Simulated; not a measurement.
## Two states of VF$_{2}$

```xyz
6
Lattice="4.9470 0.0000 0.0000 0.0000 4.9470 0.0000 0.0000 0.0000 3.2519" Properties=species:S:1:pos:R:3 pbc="T T T"
V     0.0000    0.0000    0.0000
V     2.4735    2.4735    1.6260
F     1.5039    1.5039    0.0000
F     3.4431    3.4431    0.0000
F     3.9774    0.9696    1.6260
F     0.9696    3.9774    1.6260
```

Single point with r2SCAN, with U_eff = 5.02 eV on V d (all-electron-ortho-atomic projectors). Cutoff 500 eV, PAW datasets, 5×5×7 Γ-centred k mesh, fermi-dirac filling (width 0.1 eV).

State A: V1 up, V2 up (collinear spin). State B: V1 up, V2 down (collinear spin).

**Question.** Which state is lower, and how do they differ?

**Answer.** State A is lower by 1.3 meV an atom at zero smearing.

```json
{"state": "A", "free energy (meV/atom)": "0.0", "largest moment in a small sphere (μB)": "2.35", "net moment (μB/cell)": "6.00", "gap on mesh (eV)": "3.63", "pressure (GPa)": "-1.5", "largest force (eV/Å)": "0.02"}
{"state": "B", "free energy (meV/atom)": "1.3", "largest moment in a small sphere (μB)": "2.34", "net moment (μB/cell)": "0.00", "gap on mesh (eV)": "4.64", "pressure (GPa)": "-1.5", "largest force (eV/Å)": "0.02"}
```

Origin: a known structure type with other elements, at an estimated volume, so it need not be a known compound. Caveats: an odd or shifted mesh can miss the band edges, so this level's true gap may be smaller.

Cost: of two timed runs behind this (inputs of 6 atoms), the shorter took 56 s of wall time and the longer 57 s, on one thread (processor not recorded). The program was a development build.
